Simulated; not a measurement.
# Zn started on an Al site next to a N vacancy in wurtzite AlN, 95 atoms, charge +1

Method: DFT, PBEsol, PAW, plane waves.

Command (of this form; memory limits and the device number are left out):

```sh
dft run in.yaml --threads 7 --pin off --runs-dir r --events-out ev --progress --plain
```

The input less its lattice and atoms (starting moments on atoms near the defect: 1 μB in all):

```yaml
crystal:
  symmetry: { detect: false }
kpoints:
  mp_grid: { grid: [1, 1, 1], shift: [0.25, 0.25, 0.25] }
hamiltonian:
  xc: pbesol
total_charge: 1
magnetization:
  spin_polarized: true
scf:
  occupations: { method: fermi_dirac, width: 0.01 }
relax:
  f_tol: 0.03
  max_steps: 80
  escape_saddle: false
  adjacent_minimum: "off"
output:
  forces: true
  eigenvalues: true
  populations: true
  charged_corrections: { epsilon: 8.5 }
```

Start:

```xyz
95
Lattice="9.3414 0.0000 0.0000 0.0000 10.7866 0.0000 0.0000 0.0000 9.9671" Properties=species:S:1:pos:R:3 pbc="T T T"
Al    1.5452    0.9400    2.4842
Al    1.5873    0.8957    7.4357
Al    9.3374    3.5891    2.4542
Al    9.2867    3.5841    7.4223
Al    4.7112    0.8869    2.5223
Al    4.6316    0.8974    7.4980
Al    3.1332    3.6347    2.4875
Al    3.1038    3.5902    7.4488
Al    1.5744    6.3157    2.4443
Al    1.5825    6.2854    7.4639
Al    0.0132    8.9942    2.4747
Al    0.0266    9.0093    7.5037
Al    7.7966    0.8762    2.4614
Al    7.7435    0.8765    7.4427
Al    6.2241    3.6058    2.5131
Al    6.2022    3.5908    7.4949
Al    4.6607    6.2920    2.4653
Al    4.6854    6.2856    7.4435
Al    3.0824    9.0069    2.4749
Al    3.0567    8.9791    7.4552
Al    7.7803    6.2567    2.4553
Al    7.7758    6.2700    7.4482
Al    6.2384    8.9786    2.4772
Al    6.2379    8.9871    7.4919
Al    0.0141    1.8060    4.9723
Al    0.0125    1.7851    9.9630
Al    3.1310    1.7902    4.9846
Al    3.0906    1.7754    9.9371
Al    1.5552    4.4727    4.9701
Al    1.5808    4.4896    9.9532
Al    9.3179    7.1976    5.0000
Al    0.0061    7.1790    0.0041
Al    6.2424    1.7877    5.0065
Al    6.1883    1.7385    9.9250
Al    4.6831    4.4780    9.9524
Al    3.1074    7.2006    4.9652
Al    3.0853    7.1851    9.9591
Al    1.5479    9.8993    4.9536
Al    1.5549    9.8749    9.9350
Al    7.7775    4.4857    4.9528
Al    7.7962    4.5248    9.9474
Al    6.2383    7.2053    4.9500
Al    6.2269    7.1824    9.9361
Al    4.6780    9.8792    4.9915
Al    4.6647    9.9123    0.0055
Al    7.7427    9.9068    4.9857
Al    7.7802    9.8731    0.0141
N     9.3278    1.7782    1.8955
N     9.3355    1.8198    6.8411
N     3.0878    1.8011    1.8414
N     3.1273    1.8086    6.8934
N     1.5367    4.5273    1.8725
N     1.5362    4.5032    6.8829
N     0.0039    7.1683    1.9289
N     0.0033    7.2054    6.8939
N     6.2284    1.7734    1.9267
N     6.2056    1.8133    6.8658
N     4.6664    4.5049    1.8826
N     4.6782    4.4910    6.8696
N     3.1302    7.2107    1.9117
N     3.0958    7.1841    6.8797
N     1.5892    9.8520    1.8743
N     1.5910    9.9081    6.8746
N     7.7800    4.4816    1.9105
N     7.7990    4.5019    6.8465
N     6.2350    7.1466    1.8979
N     6.2321    7.1950    6.8543
N     4.6542    9.8689    1.9077
N     4.6645    9.8959    6.8740
N     7.8098    9.9146    1.8620
N     7.7880    9.8849    6.8830
N     1.5804    0.9151    4.3947
N     1.5271    0.8902    9.3470
N     0.0214    3.5627    4.3837
N     0.0037    3.5483    9.3408
N     4.6990    0.8883    4.3727
N     4.6812    0.9168    9.3462
N     3.1151    3.6115    9.3553
N     1.5450    6.2814    4.3780
N     1.5641    6.2915    9.3755
N     0.0066    8.9624    4.3801
N     9.3017    8.9990    9.3698
N     7.8169    0.8957    4.3645
N     7.7813    0.8895    9.3592
N     6.2181    3.5917    4.3752
N     6.2140    3.6294    9.3617
N     4.6737    6.3236    4.4019
N     4.6810    6.2712    9.3651
N     3.1003    8.9866    4.3614
N     3.1168    8.9845    9.3495
N     7.7553    6.3153    4.3362
N     7.8061    6.2746    9.3574
N     6.2139    8.9806    4.3508
N     6.2303    8.9774    9.3378
Zn    4.6877    4.5059    4.9657
```

Steps:

```tsv
step	energy less the first (eV)	largest force component (eV/Å)
start	0.000	1.755
1	-1.369	1.155
2	-1.869	0.628
3	-2.039	0.169
4	-2.059	0.093
5	-2.062	0.055
6	-2.063	0.016
7	-2.063	0.016
```

End:

```xyz
95
Lattice="9.3414 0.0000 0.0000 0.0000 10.7866 0.0000 0.0000 0.0000 9.9671" Properties=species:S:1:pos:R:3 pbc="T T T"
Al    1.5434    0.8910    2.4751
Al    1.5330    0.8857    7.4731
Al    9.3310    3.5897    2.4761
Al    9.3188    3.5825    7.4691
Al    4.6867    0.8875    2.4735
Al    4.6885    0.8875    7.4689
Al    3.1267    3.6015    2.1348
Al    3.1105    3.5922    7.5068
Al    1.5577    6.3100    2.4731
Al    1.5574    6.3122    7.4687
Al    9.3364    8.9876    2.4702
Al    9.3353    8.9833    7.4624
Al    7.7822    0.8915    2.4771
Al    7.7809    0.8870    7.4627
Al    6.2398    3.5842    2.4721
Al    6.2301    3.5821    7.4703
Al    4.6705    6.3094    2.4718
Al    4.6639    6.3024    7.4690
Al    3.1115    8.9885    2.4768
Al    3.1109    8.9919    7.4620
Al    7.7807    6.2924    2.4736
Al    7.7760    6.2891    7.4565
Al    6.2310    8.9852    2.4724
Al    6.2265    8.9829    7.4571
Al    9.3302    1.7917    4.9783
Al    9.3335    1.7926    9.9565
Al    3.1175    1.6543    5.0312
Al    3.1111    1.7555    9.9339
Al    1.4447    4.5688    5.0312
Al    1.5229    4.5114    9.9326
Al    9.3227    7.2002    4.9688
Al    9.3320    7.1928    9.9525
Al    6.2431    1.7915    4.9738
Al    6.2335    1.7890    9.9531
Al    4.7028    4.5135    9.9009
Al    3.1199    7.2041    4.9734
Al    3.1119    7.1989    9.9521
Al    1.5456    9.8712    4.9723
Al    1.5510    9.8764    9.9551
Al    7.7679    4.4921    4.9647
Al    7.7842    4.4979    9.9548
Al    6.2214    7.1959    4.9613
Al    6.2331    7.1983    9.9502
Al    4.6755    9.8651    4.9675
Al    4.6724    9.8764    9.9532
Al    7.7858    9.8828    4.9700
Al    7.7829    9.8845    9.9499
N     0.0005    1.7994    1.8931
N     9.3370    1.7947    6.8740
N     3.1149    1.7789    1.8964
N     3.1066    1.8010    6.8895
N     1.5444    4.5039    1.8942
N     1.5592    4.4861    6.8893
N     9.3410    7.1885    1.8890
N     9.3391    7.1845    6.8673
N     6.2264    1.7874    1.8817
N     6.2284    1.7894    6.8738
N     4.6940    4.5065    1.8650
N     4.6502    4.4812    7.0071
N     3.1051    7.1941    1.8807
N     3.1076    7.1958    6.8731
N     1.5544    9.8896    1.8908
N     1.5510    9.8884    6.8706
N     7.7925    4.4955    1.8851
N     7.7809    4.4886    6.8658
N     6.2335    7.1926    1.8796
N     6.2218    7.1869    6.8654
N     4.6690    9.8847    1.8902
N     4.6671    9.8880    6.8671
N     7.7849    9.8866    1.8843
N     7.7839    9.8810    6.8709
N     1.5540    0.9064    4.3816
N     1.5483    0.8910    9.3678
N     0.0178    3.5910    4.3813
N     9.3360    3.5905    9.3637
N     4.6723    0.9003    4.3798
N     4.6717    0.8915    9.3639
N     3.0994    3.5845    9.4380
N     1.5592    6.2928    4.3795
N     1.5525    6.2953    9.3631
N     9.3403    8.9855    4.3743
N     9.3392    8.9845    9.3629
N     7.7942    0.8859    4.3796
N     7.7867    0.8942    9.3625
N     6.2914    3.5347    4.3406
N     6.2442    3.5831    9.3715
N     4.6528    6.3734    4.3402
N     4.6702    6.3119    9.3702
N     3.1022    9.0026    4.3801
N     3.1099    8.9926    9.3624
N     7.7820    6.2873    4.3784
N     7.7832    6.2890    9.3583
N     6.2336    8.9961    4.3751
N     6.2274    8.9909    9.3583
Zn    4.7803    4.5588    5.0410
```

The calculation finished and met its thresholds.

Time: 2.8 min of wall time on 7 threads of a Neoverse-V2 processor, on a host shared with other runs; peak host memory 3.2 GiB.

**Question.** How much energy did the relaxation gain, and which atom moved most?

**Answer.** 2.06 eV in 7 steps, from a start with small random displacements; atom 7 (Al) moved 0.35 Å, the median atom 0.03 Å (drift of the whole cell removed).

The moment started at 1 μB and ended at 1.0 μB; no other spin state is shown. The one k point has no symmetry partners, which can distort the end along one axis.
